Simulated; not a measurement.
The calculation used DFT PBE, scalar-relativistic, plane waves, PAW. All cells share a 420 eV cutoff and Γ-centred k meshes spaced about 0.3 Å⁻¹ or finer (0.25 for metals, 2π included). No spin polarisation.

These are static total energies at zero pressure.

Compare these two cells of Sn6Ge, each relaxed at this level.

A.

```
Sn Ge
1.0
     3.13697    1.81113    5.56582
    -3.13697    1.81113    5.56582
     0.00000   -3.62226    5.56582
Sn Ge
6 1
Direct
  0.30478 0.91845 0.50874
  0.50874 0.30478 0.91845
  0.08155 0.49126 0.69522
  0.49126 0.69522 0.08155
  0.69522 0.08155 0.49126
  0.91845 0.50874 0.30478
  0.00000 0.00000 0.00000
```

B.

```
Sn Ge
1.0
     4.72873    0.00000    0.00000
     0.00000    4.72873    0.00000
     0.00000    0.00000    8.77239
Sn Ge
6 1
Direct
  0.00000 0.50000 0.78425
  0.50000 0.00000 0.78425
  0.00000 0.50000 0.21575
  0.50000 0.00000 0.21575
  0.50000 0.50000 0.50000
  0.00000 0.00000 0.50000
  0.00000 0.00000 0.00000
```

Question: Which is lower in energy, and by how much?

Answer: A is lower, by 12 meV/atom. A has space group R-3 (No. 148), 27.1 Å³/atom and no gap on its mesh; B has space group P4/mmm (No. 123), 28.0 Å³/atom and no gap. Counting Sn atoms around Ge (those within 1.25 times the shortest such distance or 1.15 times the sum of covalent radii, 1.27 where that leaves under three), A has Ge 6 and B has Ge 8. The denser one is the lower, and pressure would at first widen the difference. Even the lower one lies +0.10 eV/atom against the reference forms of the elements (uncorrected), so neither is stable at this level. Both come from trial cells of a structure search, whose lowest cell (R-3, 34.7 Å³/atom) lies 79 meV/atom below the lower of the two.

For metals, differences of a few meV/atom aren't resolved. Cells relaxed within their symmetry can be saddle points. Some candidate types were left out of the draw beforehand, so a known form may be missing.

Timing: 3 of the runs behind this (PBE cell relaxation; inputs of 7 to 14 atoms) took 1.9 to 5.1 min of wall time each, on 1 to 4 threads of Arm Neoverse V2. Launch command of the longest: `dft run input.yaml --threads 1 --pin off --max-ram 2560MiB --backend cpu --events-out ev --progress --plain --runs-dir out`. The hosts were shared, and the program was a development build.
